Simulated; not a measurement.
# CdTe (rocksalt type): a relaxation

Aim: a sound relaxation of CdTe (rocksalt type). The structure is shown as the input types it.

Computed with an electronic-structure code (Kohn-Sham DFT, with the functional, basis and potentials that each input names (as first typed), unless a step's input says otherwise).

## Step 1: The system as given

It takes space group Fm-3m (No. 225, cubic). Conventional cell: a = 5.796 Å, b = 5.796 Å, c = 5.796 Å, α = 90.00°, β = 90.00°, γ = 90.00°. Cd (site symmetry m-3m) is surrounded by 6 Te at 2.90 Å. Te (site symmetry m-3m) has 6 Cd at 2.90 Å as nearest neighbours.

Coordinates:

```
Cd Te
1.0
     0.00000    2.89816    2.89816
     2.89816    0.00000    2.89816
     2.89816    2.89816    0.00000
Cd Te
1 1
Direct
  0.00000 0.00000 0.00000
  0.50000 0.50000 0.50000
```

## Step 2: Input and run

The input, input.yaml:

```yaml
crystal:
  lattice:
    - [0.0, 2.8981565878, 2.8981565878]
    - [2.8981565878, 0.0, 2.8981565878]
    - [2.8981565878, 2.8981565878, 0.0]
  atoms:
    - { symbol: Cd, position: [0.0, 0.0, 0.0] }
    - { symbol: Te, position: [0.5, 0.5, 0.5] }
kpoints:
  mp_grid: { grid: [13, 13, 13] }
scf:
  occupations: { method: fermi_dirac, width: 0.08 }
  max_iter: 50
hamiltonian:
  xc: r2scan
  pseudopotentials: { kind: paw }
  hubbard: { sites: [{ species: Te, l: f, u_eff: 30.0 }] }
output:
  forces: true
  stress: true
relax:
  f_tol: 0.005
  max_steps: 40
  cell: {}
```

Launch:

```bash
> dft run input.yaml --threads 1 --pin off --max-ram 2048MiB --backend cpu --events-out ev --progress --plain --runs-dir out
```

**Question.** How will this run end, and is anything wrong with its input?

Nothing was computed: the input was turned down at the start. Its message: «inconsistent input (hamiltonian.hubbard.sites[].l, hamiltonian.hubbard.sites[].shell): the file of Te doesn't list 4f, and it can't be added: PBE doesn't bind the shell 4f of the free atom, whose level lies at +1.11 eV ...»

The suspect setting: hamiltonian.hubbard.sites is [{species: Te, l: f, u_eff: 30.0}]. The Hubbard term names a species or shell that the system's potentials don't have.

The cure: delete hamiltonian.hubbard.sites.
